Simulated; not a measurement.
All numbers below come from DFT PBE, scalar-relativistic, plane waves, PAW. Settings: cutoff 420 eV, Γ-centred meshes spaced at most about 0.3 Å⁻¹, and about 0.25 Å⁻¹ or finer for metals (2π included), Gaussian smearing. No spin polarisation in the final relaxations.

These are static total energies at zero pressure. All come from trial cells, and lower structures may exist.

Question: Order these relaxed structures of Ga2Te2O by energy, lowest first, with the energy over the lowest of them.
A.

```cif
data_structure
_symmetry_space_group_name_H-M 'P-3m1'
_symmetry_Int_Tables_number 164
_cell_length_a 4.1150
_cell_length_b 4.1150
_cell_length_c 7.3264
_cell_angle_alpha 90.000
_cell_angle_beta 90.000
_cell_angle_gamma 120.000
_cell_volume 107.44
loop_
_atom_site_label
_atom_site_type_symbol
_atom_site_symmetry_multiplicity
_atom_site_Wyckoff_symbol
_atom_site_fract_x
_atom_site_fract_y
_atom_site_fract_z
_atom_site_occupancy
Ga1 Ga 2 d 0.66667 0.33333 0.37996 1
Te1 Te 2 d 0.66667 0.33333 0.80034 1
O1 O 1 a 0.00000 0.00000 0.00000 1
```

B.

```cif
data_structure
_symmetry_space_group_name_H-M 'P6/mmm'
_symmetry_Int_Tables_number 191
_cell_length_a 5.3045
_cell_length_b 5.3045
_cell_length_c 6.4022
_cell_angle_alpha 90.000
_cell_angle_beta 90.000
_cell_angle_gamma 120.000
_cell_volume 156.01
loop_
_atom_site_label
_atom_site_type_symbol
_atom_site_symmetry_multiplicity
_atom_site_Wyckoff_symbol
_atom_site_fract_x
_atom_site_fract_y
_atom_site_fract_z
_atom_site_occupancy
Ga1 Ga 2 e 0.00000 0.00000 0.21896 1
Te1 Te 2 c 0.33333 0.66667 0.00000 1
O1 O 1 b 0.00000 0.00000 0.50000 1
```

C.

```cif
data_structure
_symmetry_space_group_name_H-M 'P6/mmm'
_symmetry_Int_Tables_number 191
_cell_length_a 4.7849
_cell_length_b 4.7849
_cell_length_c 7.3642
_cell_angle_alpha 90.000
_cell_angle_beta 90.000
_cell_angle_gamma 120.000
_cell_volume 146.02
loop_
_atom_site_label
_atom_site_type_symbol
_atom_site_symmetry_multiplicity
_atom_site_Wyckoff_symbol
_atom_site_fract_x
_atom_site_fract_y
_atom_site_fract_z
_atom_site_occupancy
Ga1 Ga 2 d 0.33333 0.66667 0.50000 1
Te1 Te 2 e 0.00000 0.00000 0.27594 1
O1 O 1 a 0.00000 0.00000 0.00000 1
```

D.

```cif
data_structure
_symmetry_space_group_name_H-M 'P6/mmm'
_symmetry_Int_Tables_number 191
_cell_length_a 5.2803
_cell_length_b 5.2803
_cell_length_c 8.3994
_cell_angle_alpha 90.000
_cell_angle_beta 90.000
_cell_angle_gamma 120.000
_cell_volume 202.81
loop_
_atom_site_label
_atom_site_type_symbol
_atom_site_symmetry_multiplicity
_atom_site_Wyckoff_symbol
_atom_site_fract_x
_atom_site_fract_y
_atom_site_fract_z
_atom_site_occupancy
Ga1 Ga 2 e 0.00000 0.00000 0.27056 1
Te1 Te 2 d 0.33333 0.66667 0.50000 1
O1 O 1 b 0.00000 0.00000 0.50000 1
```

Answer: B (0 meV/atom), D (123 meV/atom), C (168 meV/atom), A (236 meV/atom). Forms: B P6/mmm; D P6/mmm; C P6/mmm; A P-3m1. Counting O or Te atoms around Ga (for each partner element, those within 1.25 times its shortest distance or 1.15 times the sum of covalent radii, where it is the nearest in units of that sum or under 1.3; a plus sign parts groups by distance over the sum of covalent radii; the shortest distance is added where it exceeds 1.18 times the sum of covalent radii): B has Ga 1+6; D has Ga 1; C has Ga 6 from 3.2 Å; A has Ga 3+1.

No dispersion correction is applied, so the spacing and binding between layers, chains or molecules are poorly described (P6/mmm at 31.2 Å³/atom, P6/mmm at 40.6 Å³/atom), and this can change margins and order among such cells. Spin–orbit coupling, which can matter for Te, is left out. Cells relaxed within their symmetry can be saddle points. Some types were kept out of the candidates beforehand, so the set may lack a known form.

Run times: 4 of the runs behind this (PBE cell relaxation; inputs of 5 atoms) needed 3.1 to 5.4 min of wall time each, on one thread of Arm Neoverse V1. Launch command: `dft run input.yaml --threads 1 --pin off --max-ram 2560MiB --backend cpu --events-out ev --progress --plain --runs-dir out`. The hosts were shared, so the times are rough. The program was a development build.
